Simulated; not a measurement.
Crystal: TiTe.

```
Ti Te
1.0
     0.00000    3.05007    3.05007
     3.05007    0.00000    3.05007
     3.05007    3.05007    0.00000
Ti Te
1 1
Direct
  0.50000 0.50000 0.50000
  0.00000 0.00000 0.00000
```

The cell comes from a database or a generator and needn't be the stable form of this composition.

Base run:

| Property | Result |
| --- | --- |
| Program | unnamed code |
| Functional | r2SCAN |
| Potentials or basis | built-in PAW |
| Cutoff | 500 eV (not typed: the program's choice for these potentials) |
| k mesh | 8 × 8 × 8 |
| Occupations | fermi-dirac, width 0.05 eV |
| Spin | no spin polarisation |

Its results: band gap on the k mesh none (metal or under the smearing width); pressure -11.4 GPa.

Question: The run is repeated on the same cell with these changes: functional from r2SCAN to PBE; cutoff from 500 eV (not typed: the program's choice for these potentials) to 420 eV (not typed: the program's choice for these potentials); k mesh from 8 × 8 × 8 to 6 × 6 × 6. What comes out?

Answer: Band gap on the k mesh none (metal or under the smearing width); pressure -10.7 GPa.

Several settings changed at once, so the effect can't be laid on one alone.

Caveats: the PAW data sets come from PBE, with cores solved anew for the run's functional, which leaves a small shift of forces and pressure (some runs); spin-orbit coupling is left out, which moves the levels of the heavy elements (some runs).

Wall times with 2 atoms in the input: PBE band structure, 2.3 s; r2SCAN single point, 5.3 s. They ran on 2 threads of Arm Neoverse V1. Launch command: `dft run input.yaml --threads 2 --pin off --max-ram 5632MiB --backend cpu --events-out ev --progress --plain --runs-dir out`. This isn't a like-for-like benchmark. The hosts were shared, and the program was a development build.
